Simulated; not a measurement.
# 3-layer 2H-MoSSe (2H stacking) in a perpendicular field

Wanted: the out-of-plane response of the 3-layer 2H-MoSSe (2H stacking). A positive field points along +c.

Program: an electronic-structure code. Level of theory: plane-wave DFT, PBEsol-D3(BJ), built-in PAW, in the first sound run; inputs show where later runs differ. Results are calculated unless marked as measured.

## (1) The structure

The cell holds 9 atoms: 3 Se, 3 Mo and 3 S. Its edges and angles: a = 3.250 Å, b = 3.250 Å, c = 34.279 Å, α = 90.0°, β = 90.0°, γ = 120.0°. Regions: layer 1: 2H-MoSSe, 3 atoms (1 Se, 1 Mo and 1 S); layer 2: 2H-MoSSe, 3 atoms (1 Se, 1 Mo and 1 S); layer 3: 2H-MoSSe, 3 atoms (1 Se, 1 Mo and 1 S). Vacuum lies along c.

As a file:

```cif
data_structure
_symmetry_space_group_name_H-M 'P 1'
_symmetry_Int_Tables_number 1
_cell_length_a 3.2500
_cell_length_b 3.2500
_cell_length_c 34.2792
_cell_angle_alpha 90.000
_cell_angle_beta 90.000
_cell_angle_gamma 120.000
_cell_volume 313.57
loop_
_atom_site_label
_atom_site_type_symbol
_atom_site_fract_x
_atom_site_fract_y
_atom_site_fract_z
_atom_site_occupancy
Se1 Se 0.33333 0.66667 0.26255 1
Mo2 Mo 0.00000 0.00000 0.31531 1
S3 S 0.33333 0.66667 0.36153 1
Se4 Se 0.00000 0.00000 0.45051 1
Mo5 Mo 0.33333 0.66667 0.50326 1
S6 S 0.00000 0.00000 0.54949 1
Se7 Se 0.33333 0.66667 0.63847 1
Mo8 Mo 0.00000 0.00000 0.69122 1
S9 S 0.33333 0.66667 0.73745 1
```

## (2) Relaxation

The starting cell is a guess, so the in-plane lattice and the atoms are relaxed first, with the slab cut off from its images along the normal. The program lengthens the vector along the normal by itself, so c and the volume that it reports differ from the typed ones.

input.yaml

```yaml
crystal:
  lattice:
    - [3.25, 0.0, 0.0]
    - [-1.625, 2.8145825623, 0.0]
    - [0.0, 0.0, 34.2792141347]
  atoms:
    - { symbol: Se, position: [0.3333333333, 0.6666666667, 0.2625497762] }
    - { symbol: Mo, position: [0.0, 0.0, 0.3153055208] }
    - { symbol: S, position: [0.3333333333, 0.6666666667, 0.3615331241] }
    - { symbol: Se, position: [0.0, 0.0, 0.4505083261] }
    - { symbol: Mo, position: [0.3333333333, 0.6666666667, 0.5032640707] }
    - { symbol: S, position: [0.0, 0.0, 0.5494916739] }
    - { symbol: Se, position: [0.3333333333, 0.6666666667, 0.6384668759] }
    - { symbol: Mo, position: [0.0, 0.0, 0.6912226205] }
    - { symbol: S, position: [0.3333333333, 0.6666666667, 0.7374502238] }
  periodic: [true, true, false]
kpoints:
  mp_grid: { grid: [12, 12, 1] }
hamiltonian:
  xc: pbesol
  dispersion: d3bj
scf:
  occupations: { method: fermi_dirac, width: 0.05 }
  convergence: { dr2_threshold: 1.0e-09 }
relax:
  f_tol: 0.004
  max_steps: 90
  cell: {}
output:
  write_potential: true
  write_density: true
  volumetric_format: npy
```

Command:

```console
$ dft run input.yaml --threads 8 --pin off --max-ram 12288MiB --backend cpu --events-out ev --progress --plain --runs-dir out
```

Numbers of over 12 decimals in the logs are rounded to 6 here.

Output:

```text
Warning: crystal.periodic: the lattice vector that does not repeat stood 0.000° off the slab's normal, 34.279 Å along it as the deck builds it. The run solves the slab on a vector along the normal, 56.358 Å long, with every atom where it was (on the deck's vector they left 18.00 Å outside them, and the widest stretch free of ions among them is 3.05 Å). A fractional position that the run reports is one of the run's ce [...]
Warning: relax.cell: scf.convergence.dr2_threshold = 1e-9 eV is looser than the 1.30322007685e-10 eV advised for a relaxation that steers and ends on the stress (1e-10 eV for each atom of the cell: 9, times the square of relax.cell.stress_2d_tol = 0.05 N/m over 26.3 Å (the atoms' height at the walk's start and 5 Å past either face), 1.903e-2 GPa, over a crystal's default 0.05). What an SCF threshold leaves in a stress goes as its square root, and in the free energy as the threshold itself, and one threshold admits the most on a small cell: [figures from the program's tests cut] Set scf.convergence.dr2_threshold to 1.30322007685e-10 eV or tighter. [rest of the remark cut]
crystal.periodic: the lattice vector that does not repeat stood 0.000° off the slab's normal, 34.279 Å along it as the deck builds it. The run solves the slab on a vector along the normal, 56.358 Å long, with every atom where it was (on the deck's vector they left 18.00 Å outside them, and the widest stretch free of ions among them is 3.05 Å). A fractional position that the run reports is one of the run's cell, which [...]
Engine: dft, aarch64-unknown-linux-gnu
Pseudopotentials: kind: paw
Pseudopotential: Se, paw, valence charge 16, recommended cutoff 420 eV (normal), Se.paw
Pseudopotential: Mo, paw, valence charge 14, recommended cutoff 420 eV (normal), Mo.paw
Pseudopotential: S, paw, valence charge 6, recommended cutoff 420 eV (normal), S.paw
Functional definition: PBEsol
  exchange = pbesol_x
  correlation = pbesol_c
Crystal: 9 atoms, lattice volume = 515.533 Å³
Basis set: ecut = 420 eV, 10281 PW (Γ), exchange–correlation on 48×48×768 points (8 copies of the dense FFT grid, shifted against one another)
Bands: 65, of which v1, the nominal top of the filled ones, is band 54 counted from 1 (53 counted from 0)
Symmetry: 6 space group operations
Space group: P3m1 (ITA 156), of the structure as read, at distance tolerance 8.0e-5 Å
k-points: 19 of 144 (time reversal used)
Non-local potential: Se, projectors of the file, l = 0: 2, l = 1: 2, l = 2: 3, l = 3: 1
Non-local potential: Mo, projectors of the file, l = 0: 3, l = 1: 2, l = 2: 2, l = 3: 1
Non-local potential: S, projectors of the file, l = 0: 2, l = 1: 2, l = 2: 2
PAW form: soft (Blöchl's): semilocal exchange-correlation on the pseudo side does not see the compensation charge
PAW frozen core: Se, regenerated for the run's functional, and the local potential with it (the file was generated under x = pbe(κ = 0.804, μ = 0.219515), c = pbe(β = 0.066725))
PAW frozen core: Mo, regenerated for the run's functional, and the local potential with it (the file was generated under x = pbe(κ = 0.804, μ = 0.219515), c = pbe(β = 0.066725))
PAW frozen core: S, regenerated for the run's functional, and the local potential with it (the file was generated under x = pbe(κ = 0.804, μ = 0.219515), c = pbe(β = 0.066725))
PAW one-centre angular grid: Se, 590 points (default); XC on 64 Gauss nodes
PAW one-centre angular grid: Mo, 590 points (default); XC on 64 Gauss nodes
PAW one-centre angular grid: S, 110 points (default); XC on 64 Gauss nodes
Initial density: superposition of atomic densities (neutral atoms: chi_scale 0, normalization atom), corrected by the library's trained network
Initial wavefunctions: pseudopotential atomic-orbital guess
Functional: x = pbesol(κ = 0.804, μ = 0.123457), c = pbesol(β = 0.046)
SCF iter   1: F=—  HF=-33629.717631 eV  |F-HF|=—  |Δ(HF+E_count)|=         —  Δρ=4.53e-3  dr2=4.39e-1  ethr=1.77e-3  ⟨swp⟩=13.1  Hψ=6973  notcnv=0
preconditioner: auto → Resta (q_TF=auto, 2.103 Å⁻¹)  ε∞=3.6  [insulator: Δε(μ)=0.470 eV  Ē_g=7.437 eV  σ=0.050 eV  W_gap=0.98  n_scr=36 (ndim 8)  ℏωp=12.0 eV  f_vac=0.650  D(μ)=0.02/eV (n_scr^D=0)  ε∞_Penn≈3.6  vacuum switching on, ρ_ref=4.0e-3 e/Å³]
SCF iter   2: F=—  HF=-33629.722785 eV  |F-HF|=—  |Δ(HF+E_count)|=   5.15e-3  Δρ=3.38e-3  dr2=5.88e-1  ethr=4.07e-4  ⟨swp⟩=4.2  Hψ=2405  notcnv=0  defer=56
SCF iter   3: F=—  HF=-33629.683867 eV  |F-HF|=—  |Δ(HF+E_count)|=   3.89e-2  Δρ=1.70e-3  dr2=1.58e-2  ethr=4.07e-4  ⟨swp⟩=3.5  Hψ=2653  notcnv=0  defer=44
SCF iter   4: F=—  HF=-33629.685724 eV  |F-HF|=—  |Δ(HF+E_count)|=   1.86e-3  Δρ=7.79e-4  dr2=9.42e-3  ethr=1.46e-5  ⟨swp⟩=3.5  Hψ=2839  notcnv=0  defer=36
SCF iter   5: F=—  HF=-33629.684933 eV  |F-HF|=—  |Δ(HF+E_count)|=   7.91e-4  Δρ=3.51e-4  dr2=6.55e-4  ethr=8.72e-6  ⟨swp⟩=2.7  Hψ=1704  notcnv=0  defer=36
SCF iter   6: F=—  HF=-33629.685080 eV  |F-HF|=—  |Δ(HF+E_count)|=   1.47e-4  Δρ=1.29e-4  dr2=9.48e-4  ethr=6.07e-7  ⟨swp⟩=3.5  Hψ=2642  notcnv=0  defer=36
SCF iter   7: F=—  HF=-33629.685058 eV  |F-HF|=—  |Δ(HF+E_count)|=   2.16e-5  Δρ=8.84e-5  dr2=6.96e-4  ethr=6.07e-7  ⟨swp⟩=2.7  Hψ=1836  notcnv=0  defer=31
SCF iter   8: F=—  HF=-33629.685031 eV  |F-HF|=—  |Δ(HF+E_count)|=   2.73e-5  Δρ=3.38e-5  dr2=2.41e-5  ethr=6.07e-7  ⟨swp⟩=1.9  Hψ=1489  notcnv=0  defer=31
SCF iter   9: F=—  HF=-33629.684942 eV  |F-HF|=—  |Δ(HF+E_count)|=   8.88e-5  Δρ=2.61e-5  dr2=2.53e-5  ethr=2.23e-8  ⟨swp⟩=3.2  Hψ=2372  notcnv=0  defer=31
SCF iter  10: F=—  HF=-33629.684938 eV  |F-HF|=—  |Δ(HF+E_count)|=   4.72e-6  Δρ=7.09e-6  dr2=1.77e-6  ethr=2.23e-8  ⟨swp⟩=2.8  Hψ=1725  notcnv=0  defer=31
SCF iter  11: F=—  HF=-33629.684980 eV  |F-HF|=—  |Δ(HF+E_count)|=   4.20e-5  Δρ=3.99e-6  dr2=4.42e-7  ethr=1.64e-9  ⟨swp⟩=3.5  Hψ=1955  notcnv=0  defer=31
SCF iter  12: F=—  HF=-33629.684980 eV  |F-HF|=—  |Δ(HF+E_count)|=   7.78e-8  Δρ=2.25e-6  dr2=8.92e-8  ethr=4.09e-10  ⟨swp⟩=2.9  Hψ=1978  notcnv=0  defer=31
SCF iter  13: F=—  HF=-33629.684980 eV  |F-HF|=—  |Δ(HF+E_count)|=   1.65e-8  Δρ=9.21e-7  dr2=8.00e-9  ethr=8.26e-11  ⟨swp⟩=2.5  Hψ=1729  notcnv=0  defer=31
SCF iter  14: F=—  HF=-33629.684980 eV  |F-HF|=—  |Δ(HF+E_count)|=   1.22e-8  Δρ=6.15e-7  dr2=1.21e-8  ethr=7.40e-12  ⟨swp⟩=3.1  Hψ=2608  notcnv=0  defer=31
SCF iter  15: F=—  HF=-33629.684980 eV  |F-HF|=—  |Δ(HF+E_count)|=   2.37e-9  Δρ=2.34e-7  dr2=1.52e-9  ethr=7.40e-12  ⟨swp⟩=2.8  Hψ=1699  notcnv=0  defer=31
SCF iter  16: F=—  HF=-33629.684980 eV  |F-HF|=—  |Δ(HF+E_count)|=  8.51e-10  Δρ=2.40e-7  dr2=1.67e-9  ethr=1.00e-12  ⟨swp⟩=11.8  Hψ=8732  notcnv=0
[...]
relax step   4: F+E_penalty+E_count = -33630.47486111 eV  Δ(F+E_penalty+E_count) = -6.370e-2 eV  max|allowed force component| = 1.126e-1 eV/Å  Δτ_max = 0.1943 Å  P = -1.019 N/m  Ω = 490.889 Å³  energy of the carried Pulay correction = +8.254e-4 eV  fix = [c, alpha, beta]  reactions: c -0.000 N/m  (17 SCF iters, accepted)
[...]
relax step   5: F+E_penalty+E_count = -33630.48642847 eV  Δ(F+E_penalty+E_count) = -1.157e-2 eV  max|allowed force component| = 8.901e-2 eV/Å  Δτ_max = 0.1923 Å  P = +0.876 N/m  Ω = 488.580 Å³  energy of the carried Pulay correction = +9.048e-4 eV  fix = [c, alpha, beta]  reactions: c +0.000 N/m  (17 SCF iters, accepted)
[...]
relax step   6: F+E_penalty+E_count = -33630.49063655 eV  Δ(F+E_penalty+E_count) = -4.208e-3 eV  max|allowed force component| = 5.083e-3 eV/Å  Δτ_max = 0.0457 Å  P = -0.011 N/m  Ω = 490.496 Å³  energy of the carried Pulay correction = +8.389e-4 eV  fix = [c, alpha, beta]  reactions: c -0.000 N/m  (12 SCF iters, accepted)
[...]
relax step   7: F+E_penalty+E_count = -33630.49060976 eV  Δ(F+E_penalty+E_count) = +2.679e-5 eV  max|allowed force component| = 3.174e-2 eV/Å  Δτ_max = 0.0193 Å  P = -0.152 N/m  Ω = 490.439 Å³  energy of the carried Pulay correction = +8.408e-4 eV  fix = [c, alpha, beta]  (12 SCF iters, rejected (line search))
[...]
relax step   8: F+E_penalty+E_count = -33630.49072967 eV  Δ(F+E_penalty+E_count) = -9.312e-5 eV  max|allowed force component| = 2.316e-3 eV/Å  Δτ_max = 0.0094 Å  P = +0.007 N/m  Ω = 490.394 Å³  energy of the carried Pulay correction = +8.424e-4 eV  fix = [c, alpha, beta]  reactions: c +0.000 N/m  (10 SCF iters, accepted)
Initial wavefunctions: pseudopotential atomic-orbital guess (no wavefunctions were taken with the density)
iter 1 solved again at ethr=4.81e-7 eV; its pass at ethr=3.10e-3 eV (dr2=5.19e-4 eV) is discarded
SCF iter   1: F=—  HF=-33630.489734 eV  |F-HF|=—  |Δ(HF+E_count)|=         —  Δρ=3.10e-5  dr2=6.60e-7  ethr=4.81e-7  ⟨swp⟩=5.9  Hψ=12759  notcnv=0
eigensolver tolerance schedule: the retry pair's looser diagonalisation over-reported the residual by 785.57 of it (diagonalisation noise at 0.14 of the residual, at the tolerance the schedule requests for it); recorded, not acted on — ethr = c·dr2/N_el stays at c = 1.0e-1
preconditioner: auto → LDOS  [insulator: Δε(μ)=0.233 eV  Ē_g=8.020 eV  σ=0.050 eV  W_gap=0.75  n_scr=38 (ndim 8)  ℏωp=12.3 eV  f_vac=0.668  D(μ)=0.13/eV (n_scr^D=2)  ε∞_Penn≈3.4  β→1.0]
SCF iter   2: F=—  HF=-33630.489792 eV  |F-HF|=—  |Δ(HF+E_count)|=   5.79e-5  Δρ=5.32e-6  dr2=2.47e-7  ethr=6.11e-10  ⟨swp⟩=4.8  Hψ=4027  notcnv=0
SCF iter   3: F=—  HF=-33630.489792 eV  |F-HF|=—  |Δ(HF+E_count)|=   1.39e-7  Δρ=4.51e-6  dr2=4.51e-7  ethr=2.28e-10  ⟨swp⟩=3.0  Hψ=2676  notcnv=0
SCF iter   4: F=—  HF=-33630.489792 eV  |F-HF|=—  |Δ(HF+E_count)|=   5.01e-8  Δρ=2.24e-6  dr2=7.65e-8  ethr=2.28e-10  ⟨swp⟩=2.6  Hψ=1974  notcnv=0
SCF iter   5: F=—  HF=-33630.489792 eV  |F-HF|=—  |Δ(HF+E_count)|=   8.62e-9  Δρ=8.11e-7  dr2=8.20e-9  ethr=7.09e-11  ⟨swp⟩=3.2  Hψ=2338  notcnv=0
SCF iter   6: F=—  HF=-33630.489792 eV  |F-HF|=—  |Δ(HF+E_count)|=  5.02e-10  Δρ=3.03e-7  dr2=1.41e-9  ethr=7.59e-12  ⟨swp⟩=3.6  Hψ=2480  notcnv=0
SCF iter   7: F=-33630.489792 eV  HF=-33630.489792 eV  |F-HF|=7.28e-11  |Δ(HF+E_count)|=  5.53e-10  Δρ=1.66e-7  dr2=1.77e-10  ethr=1.00e-12  ⟨swp⟩=15.7  Hψ=9900  notcnv=0
SCF 9 converged in 7 iterations: F = -33630.489792 eV  dr2 = 1.77e-10
relax step   9: F+E_penalty+E_count = -33630.48979165 eV  Δ(F+E_penalty+E_count) = +9.380e-4 eV  max|allowed force component| = 2.320e-3 eV/Å  Δτ_max = 0.0000 Å  P = +0.012 N/m  Ω = 490.394 Å³  fix = [c, alpha, beta]  reactions: c +0.000 N/m  stress off target by 1.19e-2 N/m on what of the cell is left free  SCF on the basis re-selected at this cell (its energy is not comparable with the rows above)  (7 SCF iters)
basis re-selected at this cell: Δ(F+E_penalty+E_count) = +9.380e-4 eV, ΔP = +0.005 N/m vs the last step (what re-selecting the basis moved, of the pressure what is left beyond the Pulay correction that the steps carried, after the strain that the cell walked since its last selection, with what the two solves' SCF thresholds leave and, on support functions, any second-order correction that the steps lacked; it is no m [...]
SCF converged after 7 iterations
Free energy (F): -33630.489792 eV
Harris-Foulkes:  -33630.489792 eV  (|F-HF|=7.28e-11)
Internal energy: -33630.488308 eV  (E = F + TS)
E sigma→0 (E₀):  -33630.489050 eV
Entropy (-TS):   -0.001484 eV (-0.165 meV/atom)
Fermi energy:    -4.738477 eV
--- Per-component energies (eV) ---
  E_band       = -3297.872849
  E_kinetic    = 2011.207846
  E_local      = -1010416.265545  (includes V_loc(G=0)·N_el)
  E_nonlocal   = -1257.497520
  E_hartree    = 503705.902771
  E_xc         = -1151.803056
  E_vxc        = -1250.024260  (∫ρ·V_xc dr)
  E_paw        = -16787.633863  (= ΣΔE_a)
  E_vpaw       = 202.902617  (= ΣTr[D̂ρ^β])
  E_aug_tail   = -0.001671  (compensation charges beyond the density's cutoff)
  E_ewald      = 490265.153026
  E_disp       = -3.389392  (pairwise vdW)
  E_core_change = 3.839097  (= ΣΔE_core)
  E_smearing   = -0.001484  (= −TS)
  E_closure    = 0.000000  (closes the sum)
  Σ components = -33630.489792   (vs F -33630.489792, Δ=0.00e0)
--- Forces (eV/Å), atoms counted from 1 ---
  atom   1  Se     0.00000000    -0.00000000    -0.00109387
  atom   2  Mo     0.00000000     0.00000000     0.00088877
  atom   3  S      0.00000000    -0.00000000    -0.00075904
  atom   4  Se    -0.00000000     0.00000000    -0.00170537
  atom   5  Mo     0.00000000     0.00000000     0.00231973
  atom   6  S      0.00000000     0.00000000    -0.00065768
  atom   7  Se     0.00000000    -0.00000000     0.00042617
  atom   8  Mo    -0.00000000     0.00000000     0.00053915
  atom   9  S      0.00000000    -0.00000000     0.00004160
  max |Σ_I F_I| component: 5.44e-7 eV/Å
--- 2D stress c σ (N/m, compression-positive) ---
        0.011940      -0.000000       0.000000
       -0.000000       0.011940       0.000000
        0.000000       0.000000       0.000000
  P = ½ c Tr σ = 0.0119 N/m
--- Band table (eV; the first three rows and the last of 19) ---
  k-point 0: bands = [... 50 lower, -6.1982, -5.7136, -5.3868, -4.8035, -3.2330, -3.2330, -2.8175, -2.8175, ... 7 higher]
  k-point 1: bands = [... 50 lower, -6.3079, -5.6733, -5.4584, -4.9796, -3.3754, -3.2159, -3.1718, -2.8658, ... 7 higher]
  k-point 2: bands = [... 50 lower, -6.4677, -6.1326, -5.7044, -5.4238, -3.9597, -3.5009, -3.4176, -3.0812, ... 7 higher]
  k-point 18: bands = [... 50 lower, -7.2457, -6.2307, -5.7111, -5.1208, -4.3896, -3.8546, -3.6848, -3.2797, ... 7 higher]
  the weakly bound empty levels are not read free of the cell's end (no_gap_told)
--- Relaxed structure (8 steps of the walk, 7 accepted, 1 SCFs on fresh bases) ---
  F+E_penalty+E_count = -33630.48979165 eV   max|allowed force component| = 2.320e-3 eV/Å   (the final SCF, on the basis selected at the relaxed cell)
  cell:  # Å, volume = 490.3941 Å³
    - [3.169771, -5.9381499658794296e-18, 0]
    - [-1.584885, 2.745102, 0]
    - [0, 0, 56.358428]
  atoms:
    - { symbol: Se, position: [0.333333, 0.666667, 0.168810] }
    - { symbol: Mo, position: [0, -2.1701890401338497e-17, 0.199059] }
    - { symbol: S, position: [0.333333, 0.666667, 0.226240] }
    - { symbol: Se, position: [0, -2.17018904013385e-17, 0.275601] }
    - { symbol: Mo, position: [0.333333, 0.666667, 0.305824] }
    - { symbol: S, position: [0, -2.17018904013385e-17, 0.332971] }
    - { symbol: Se, position: [0.333333, 0.666667, 0.382272] }
    - { symbol: Mo, position: [0, -2.1701890401338506e-17, 0.412531] }
    - { symbol: S, position: [0.333333, 0.666667, 0.439710] }
```

Run time: 1.7 min. Hardware: 8 threads of Arm Neoverse V2, shared host; peak memory 1.8 GiB.

Relaxation path:

```
step  energy less that of the first step (eV)  largest force component (eV/Å)  volume (Å³)
   1                                   0.0000                          1.8622       515.53
   2                                  -0.3495                          2.1872       491.40
   3                                  -0.7262                          0.3615       484.88
   4                                  -0.7899                          0.1126       490.89
   5                                  -0.8014                          0.0890       488.58
   6                                  -0.8057                          0.0051       490.50
   7                                  -0.8056                          0.0317       490.44
   8                                  -0.8057                          0.0023       490.39
  9*                                  -0.8048                          0.0023       490.39
```

Relaxation steps marked * repeat the geometry before them on a plane-wave basis chosen anew for their cell, so energy and pressure can jump there. Relaxation step 7 was tried and not accepted.

Forces are held to the 6 operations that the run works with; a distortion that breaks them can't arise in this run.

```
cell as run  before  after  change
      a (Å)   3.250  3.170  -2.5 %
      b (Å)   3.250  3.170  -2.5 %
```

The atoms that moved most (Å, along periodic axes as changes of fractional coordinates times the final cell, across vacuum about the mean position):

```
atom     dx     dy      dz  length
 Se1  0.000  0.000   0.514   0.514
  S9  0.000  0.000  -0.498   0.498
 Mo8  0.000  0.000  -0.445   0.445
 Mo2  0.000  0.000   0.410   0.410
  S3  0.000  0.000   0.357   0.357
 Se7  0.000  0.000  -0.342   0.342
 Se4  0.000  0.000   0.089   0.089
  S6  0.000  0.000  -0.070   0.070
```

Final coordinates:

```cif
data_structure
_symmetry_space_group_name_H-M 'P 1'
_symmetry_Int_Tables_number 1
_cell_length_a 3.1698
_cell_length_b 3.1698
_cell_length_c 56.3584
_cell_angle_alpha 90.000
_cell_angle_beta 90.000
_cell_angle_gamma 120.000
_cell_volume 490.39
loop_
_atom_site_label
_atom_site_type_symbol
_atom_site_fract_x
_atom_site_fract_y
_atom_site_fract_z
_atom_site_occupancy
Se1 Se 0.33333 0.66667 0.16881 1
Mo2 Mo 0.00000 0.00000 0.19906 1
S3 S 0.33333 0.66667 0.22624 1
Se4 Se 0.00000 0.00000 0.27560 1
Mo5 Mo 0.33333 0.66667 0.30582 1
S6 S 0.00000 0.00000 0.33297 1
Se7 Se 0.33333 0.66667 0.38227 1
Mo8 Mo 0.00000 0.00000 0.41253 1
S9 S 0.33333 0.66667 0.43971 1
```

Numbers from this step:

- energy at zero smearing: -33630.4890 eV

The lattice constant a goes from 3.250 to 3.170 Å.

(Continued in part 2 of 4.)

[Logs are printed without paths, hosts, clocks, repeated set-up lines and the standing remarks that a program may print on its own settings, such as how far it seeks lower states.]

[Hosts, paths, dates, database ids (printed as entryN), source tags and the programs' standing remarks are cut or masked in the printed files.]

[Maps of the electrostatic potential energy from the program leave out the sawtooth potential of an applied field or a dipole correction, so their vacuum need not be flat; planar profiles and work functions include it.]
